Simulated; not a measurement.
Input

```yaml
crystal:
  lattice:
    - [2.7191415113, 0.0, 0.0]
    - [-1.3595707557, 2.3548456253, 0.0]
    - [0.0, 0.0, 4.4130191885]
  atoms:
    - { symbol: Ir, position: [0.3333333333, 0.6666666667, 0.25] }
    - { symbol: Ir, position: [0.6666666667, 0.3333333333, 0.75] }
hamiltonian:
  xc: pbesol
  pseudopotentials:
    kind: paw
    paw:
      Ir: "pseudopotentials/Ir.paw"
basis:
  ecutwfc: 420
  fft_grid_basis: typed
kpoints:
  mp_grid: { grid: [22, 22, 12], shift: [0, 0, 0] }
magnetization:
  spin_polarized: false
scf:
  occupations: { method: fermi_dirac, width: 0.1 }
```

Terminal output

```
Warning: the record states the generating functional pbe (its physics header spells it `PBE`), which answers neither for hamiltonian.xc's functional nor for the pbesol family's — results may be inconsistent (PPs are generated against a specific XC)
Engine: dft, aarch64-unknown-linux-gnu
Pseudopotentials: kind: paw
Pseudopotential: Ir, paw, valence charge 17, recommended cutoff 420 eV (normal) 
Functional definition: PBEsol
  exchange = pbesol_x
  correlation = pbesol_c
Crystal: 2 atoms, lattice volume = 28.257 Å³
Basis set: ecut = 420 eV, 549 PW (Γ)
Bands: 21, of which v1, the nominal top of the filled ones, is band 17 counted from 1 (16 counted from 0)
Symmetry: 24 space group operations
Space group: P63/mmc (ITA 194), of the structure as read, at distance tolerance 3.0e-5 Å
k-points: 364 of 5808
Non-local potential: Ir, projectors of the file, l = 0: 3, l = 1: 2, l = 2: 2, l = 3: 1
PAW form: soft (Blöchl's): semilocal exchange-correlation on the pseudo side does not see the compensation charge
PAW frozen core: Ir, regenerated for the run's functional, and the local potential with it (the file was generated under x = pbe(κ = 0.804, μ = 0.2195149727645171), c = pbe(β = 0.06672455060314922))
PAW one-centre angular grid: Ir, 590 points (default); XC on 64 Gauss nodes
Initial density: superposition of atomic densities (neutral atoms: chi_scale 0, normalization atom), corrected by the library's trained network
Initial wavefunctions: pseudopotential atomic-orbital guess
Functional: x = pbesol(κ = 0.804, μ = 0.12345679012345678), c = pbesol(β = 0.046)
SCF iter   1: F=—  HF=-23597.949884 eV  |F-HF|=—  |Δ(HF+E_count)|=         —  Δρ=1.05e-2  dr2=1.60e-2  ethr=1.77e-3  ⟨swp⟩=4.6  Hψ=29436  notcnv=0
SCF iter   2: F=—  HF=-23597.949444 eV  |F-HF|=—  |Δ(HF+E_count)|=   4.40e-4  Δρ=6.00e-3  dr2=5.16e-3  ethr=4.71e-5  ⟨swp⟩=1.5  Hψ=11794  notcnv=0
SCF iter   3: F=—  HF=-23597.948959 eV  |F-HF|=—  |Δ(HF+E_count)|=   4.85e-4  Δρ=3.25e-4  dr2=1.51e-5  ethr=1.52e-5  ⟨swp⟩=2.0  Hψ=10718  notcnv=0
SCF iter   4: F=—  HF=-23597.948965 eV  |F-HF|=—  |Δ(HF+E_count)|=   5.58e-6  Δρ=4.64e-5  dr2=4.55e-7  ethr=4.44e-8  ⟨swp⟩=2.0  Hψ=11049  notcnv=0
iter 5 did not close the SCF: its close was put off for the readings that it lacked (scf_convergence_deferred on its scf_iter line)
SCF iter   5: F=-23597.948964 eV  HF=-23597.948964 eV  |F-HF|=4.37e-10  |Δ(HF+E_count)|=   9.34e-8  Δρ=5.65e-6  dr2=2.40e-9  ethr=1.34e-9  ⟨swp⟩=2.3  Hψ=12632  notcnv=0
SCF iter   6: F=-23597.948964 eV  HF=-23597.948964 eV  |F-HF|=1.46e-11  |Δ(HF+E_count)|=  1.86e-10  Δρ=6.85e-7  dr2=4.91e-11  ethr=7.05e-12  ⟨swp⟩=1.0  Hψ=22028  notcnv=0
SCF 1 converged in 6 iterations: F = -23597.948964 eV  dr2 = 4.91e-11
SCF converged after 6 iterations
Free energy (F): -23597.948964 eV
Harris-Foulkes:  -23597.948964 eV  (|F-HF|=1.46e-11)
Internal energy: -23597.872291 eV  (E = F + TS)
E sigma→0 (E₀):  -23597.910628 eV
Entropy (-TS):   -0.076674 eV (-38.337 meV/atom)
Fermi energy:    25.817160 eV
--- Per-component energies (eV) ---
  E_band       = -169.021242
  E_kinetic    = 1246.871754
  E_local      = -2130.359553  (includes V_loc(G=0)·N_el)
  E_nonlocal   = 151.669418
  E_hartree    = 815.713829
  E_xc         = -533.161949
  E_vxc        = -599.605863  (∫ρ·V_xc dr)
  E_paw        = -18177.471757  (= ΣΔE_a)
  E_vpaw       = -469.024430  (= ΣTr[D̂ρ^β])
  E_aug_tail   = 0.000103  (compensation charges beyond the density's cutoff)
  E_ewald      = -4971.664705
  E_core_change = 0.530570  (= ΣΔE_core)
  E_smearing   = -0.076674  (= −TS)
  E_closure    = 0.000000  (closes the sum)
  Σ components = -23597.948964   (vs F -23597.948964, Δ=0.00e0)
```

Cost: the run behind this (2 atoms in its input) took 4.1 s of wall time on 2 threads of Arm Neoverse V1. The host was shared, and the program was a development build.
